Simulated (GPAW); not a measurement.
# CrF2 (P-3m1) in GPAW: a series of runs, part 2 of 3

GPAW 26.7.0. Earlier steps stand in the parts before.

## (3) Band structure, RPBE, collinear spin, ferromagnetic start

File run.py:

```python
from ase import Atoms
from ase.dft.bandgap import bandgap
from ase.io import write
from ase.units import Bohr, GPa
from gpaw import GPAW, PW
from gpaw.elf import elf_from_dft_calculation

atoms = Atoms(['Cr', 'F', 'F'],
              cell=[[3.0364826424, 0.0, 0.0],
                    [-1.5182413212, 2.6296711065, 0.0],
                    [0.0, 0.0, 4.89847671]],
              scaled_positions=[[0.0, 0.0, 0.0],
                                [0.3333333333, 0.6666666667, 0.252],
                                [0.6666666667, 0.3333333333, 0.748]],
              pbc=True)
atoms.set_initial_magnetic_moments([3.0, 0.0, 0.0])

calc = GPAW(mode=PW(800),
            xc='RPBE',
            kpts={'size': (7, 7, 5), 'gamma': True},
            occupations={'name': 'fermi-dirac', 'width': 0.05},
            nbands=21,
            convergence={'density': 1e-05, 'energy': 1e-05},
            maxiter=150,
            txt='gpaw.txt')
atoms.calc = calc
energy = atoms.get_potential_energy()
forces = atoms.get_forces()
stress = atoms.get_stress()
calc.write('gs.gpw')
write('result.traj', atoms)
print(f'Energy: {energy:.6f} eV')
print('Forces (eV/A):')
print(forces.round(4))
print('Stress (GPa):', (stress / GPa).round(3))
print('Moments:', calc.get_magnetic_moments().round(3))
print('Fermi level:', round(calc.get_fermi_level(), 4), 'eV')
print(f'Gap: {bandgap(calc)[0]:.4f} eV, direct: {bandgap(calc, direct=True)[0]:.4f} eV')

# fields on the real-space grid
write('density.cube', atoms, data=calc.get_pseudo_density() * Bohr**3)
write('potential.cube', atoms, data=calc.get_electrostatic_potential())
write('spin.cube', atoms, data=(calc.get_pseudo_density(spin=0) - calc.get_pseudo_density(spin=1)) * Bohr**3)
write('elf.cube', atoms, data=elf_from_dft_calculation(calc).data)

path = atoms.cell.bandpath('GMKGALHA,LM,KH', npoints=80, eps=1e-4)
bs_calc = calc.fixed_density(kpts=path, symmetry='off', nbands=32,
                             convergence={'bands': 'CBM+6.0', 'eigenstates': 1e-6}, txt='bands.txt')
bs = bs_calc.band_structure()
bs.write('bs.json')
print(f'Gap on the path: {bandgap(bs_calc)[0]:.4f} eV')
```

Potentials or basis: the program's PAW data sets (release 1.2.1) made for this functional, pw.

On the command line:

```bash
$ OMP_NUM_THREADS=1 python run.py
```

gpaw.txt:

```text
__  _  _
 | _ |_)|_||  |
 |__||  | ||/\| - 26.7.0

Input parameters:
  mode=PW(ecut=800.0),
  convergence={'density': 1e-05, 'energy': 1e-05},
  kpts=MonkhorstPack(size=(7, 7, 5), gamma=True),
  maxiter=150,
  nbands=21,
  occupations=Occupations(name='fermi-dirac', width=0.05),
  xc=XC(name='RPBE')

Diagonalizing LCAO Hamiltonian
Converting LCAO to pw mode

            F

         F

       Cr

Atoms  # Å, Bohr magnetons
|   | symbol |         x |        y |        z |    initial magnetic moments |
|---|--------|-----------|----------|----------|-----------------------------|
| 0 |     Cr |  0.000000 | 0.000000 | 0.000000 | ( 0.0000,  0.0000,  3.0000) |
| 1 |      F | -0.000000 | 1.753114 | 1.234416 | ( 0.0000,  0.0000,  0.0000) |
[... 202 lines left out ...]
|          0 |       -20.573 |     1.000 |       -20.460 |     1.000 |
|        ... |               |           |               |           |
|          3 |        -1.855 |     1.000 |        -1.436 |     1.000 |
|          4 |        -1.855 |     1.000 |        -1.436 |     1.000 |
|          5 |        -0.739 |     1.000 |        -0.673 |     1.000 |
|          6 |        -0.739 |     1.000 |        -0.673 |     1.000 |
|          7 |        -0.637 |     1.000 |        -0.524 |     1.000 |
|          8 |         2.884 |     1.000 |         6.346 |     0.000 |
|          9 |         2.884 |     1.000 |         6.749 |     0.000 |
|         10 |         3.027 |     1.000 |         6.750 |     0.000 |
|         11 |         4.670 |     0.858 |         7.203 |     0.000 |
|         12 |         4.670 |     0.857 |         7.501 |     0.000 |
|         13 |         5.736 |     0.000 |         7.501 |     0.000 |
|         14 |        11.161 |     0.000 |        12.263 |     0.000 |
|         15 |        14.614 |     0.000 |        15.484 |     0.000 |
|         16 |        14.616 |     0.000 |        17.139 |     0.000 |
|         17 |        14.759 |     0.000 |        17.140 |     0.000 |
|        ... |               |           |               |           |
|         20 |        21.485 |     0.000 |        22.784 |     0.000 |

No gap
No difference between direct/indirect transitions

Forces  # eV/Ang
|        x |        y |        z |
|----------|----------|----------|
|  0.00000 |  0.00000 |  0.00000 |  # Cr   0
| -0.00000 |  0.00000 | -0.82705 |  # F    1
|  0.00000 | -0.00000 |  0.82705 |  # F    2

Stress tensor  # eV/Ang^3
|         x |         y |        z |
|-----------|-----------|----------|
| -0.058837 |  0.000000 | 0.000000 |
|  0.000000 | -0.058837 | 0.000000 |
|  0.000000 |  0.000000 | 0.037239 |

# Writing to gs.gpw (mode='')
```

stdout:

```text
Energy: -17.933834 eV
Forces (eV/A):
[[ 0.     0.     0.   ]
 [-0.     0.    -0.827]
 [ 0.    -0.     0.827]]
Stress (GPa): [-9.427 -9.427  5.966  0.     0.     0.   ]
Moments: [3.506 0.042 0.042]
Fermi level: 4.7595 eV
Gap: 0.0000 eV, direct: 0.0000 eV
Gap on the path: 0.0000 eV
```

bands.txt:

```text
Diagonalizing LCAO Hamiltonian
Converting LCAO to pw mode
convergence criteria:
- Maximum integral of absolute [eigenst]ate change: 1e-06 eV^2 / valence electron
maximum number of iterations: 150

SCF iterations
|iter     | |      energy | eigst |  dens |  magmom |
[... 86 lines left out ...]
         [0.5       , 0.        , 0.08333333],
         [0.5       , 0.        , 0.        ],
         [0.33333333, 0.33333333, 0.        ],
         [0.33333333, 0.33333333, 0.08333333],
         [0.33333333, 0.33333333, 0.16666667],
         [0.33333333, 0.33333333, 0.25      ],
         [0.33333333, 0.33333333, 0.33333333],
         [0.33333333, 0.33333333, 0.41666667],
         [0.33333333, 0.33333333, 0.5       ]])),
  maxiter=150,
  nbands=32,
  occupations=Occupations(name='fermi-dirac', width=0.05),
  symmetry=Symmetry(point_group=False, time_reversal=False),
  xc=XC(name='RPBE')
```

Wall time 56 s (1 thread of Intel Xeon 6975P-C (Granite Rapids), shared host); peak memory 0.44 GiB.

Results:

```yaml
Free_energy: -17.9554 eV
Pressure: 4.3 GPa
Largest_force: 0.827 eV/Å
Band_gap_along_the_path: none (metal or under the smearing width)
Net_moment: 4.00 μB per cell
Site_moments: Cr +3.51; F +0.04 μB
```

Forces in eV/Å, atoms in the order of the input:
```
Cr   0.000  0.000  0.000
F    0.000  0.000 -0.827
F    0.000  0.000  0.827
```

Stress tensor (GPa, compression positive):
```
 9.43  0.00  0.00
 0.00  9.43  0.00
 0.00  0.00 -5.97
```

Levels at the corners of the path, in eV from the Fermi level:
Spin up:
| point | band 8 | band 9 | band 10 | band 11 | band 12 | band 13 | band 14 | band 15 |
| --- | --- | --- | --- | --- | --- | --- | --- | --- |
| Γ | -5.40 | -1.88 | -1.88 | -1.73 | -0.09 | -0.09 | 0.98 | 6.40 |
| M | -6.11 | -2.42 | -1.10 | -1.08 | -0.01 | 0.20 | 5.49 | 7.54 |
| K | -6.27 | -1.50 | -1.50 | -1.46 | 0.02 | 0.02 | 7.85 | 7.85 |
| Γ | -5.40 | -1.88 | -1.88 | -1.73 | -0.09 | -0.09 | 0.98 | 6.40 |
| A | -5.57 | -1.88 | -1.88 | -1.68 | -0.05 | -0.05 | 2.18 | 4.77 |
| L | -5.91 | -2.42 | -1.10 | -1.07 | -0.04 | 0.16 | 5.65 | 7.58 |
| H | -6.34 | -1.53 | -1.53 | -1.44 | 0.12 | 0.12 | 7.98 | 7.98 |
| A | -5.57 | -1.88 | -1.88 | -1.68 | -0.05 | -0.05 | 2.18 | 4.77 |
| L | -5.91 | -2.42 | -1.10 | -1.07 | -0.04 | 0.16 | 5.65 | 7.58 |
| M | -6.11 | -2.42 | -1.10 | -1.08 | -0.01 | 0.20 | 5.49 | 7.54 |
| K | -6.27 | -1.50 | -1.50 | -1.46 | 0.02 | 0.02 | 7.85 | 7.85 |
| H | -6.34 | -1.53 | -1.53 | -1.44 | 0.12 | 0.12 | 7.98 | 7.98 |
Spin down:
```csv
point,band 6,band 7,band 8,band 9,band 10,band 11
Γ,-5.43,-5.43,-5.28,1.59,1.99,1.99
M,-6.20,-6.12,-6.00,0.99,2.82,2.90
K,-6.22,-6.22,-6.14,2.12,2.12,2.50
Γ,-5.43,-5.43,-5.28,1.59,1.99,1.99
A,-6.14,-5.51,-5.51,1.81,1.98,1.98
L,-6.16,-5.85,-5.76,1.04,2.79,2.92
H,-6.42,-6.00,-6.00,2.13,2.13,2.58
A,-6.14,-5.51,-5.51,1.81,1.98,1.98
L,-6.16,-5.85,-5.76,1.04,2.79,2.92
M,-6.20,-6.12,-6.00,0.99,2.82,2.90
K,-6.22,-6.22,-6.14,2.12,2.12,2.50
H,-6.42,-6.00,-6.00,2.13,2.13,2.58
```

Caveat: a cell with one magnetic atom can't hold antiferromagnetic order, which such compounds often take; semilocal functionals often make such compounds metallic where correlation or magnetic order opens a gap, which also shifts bond lengths.

(Continued in part 3 of 3.)
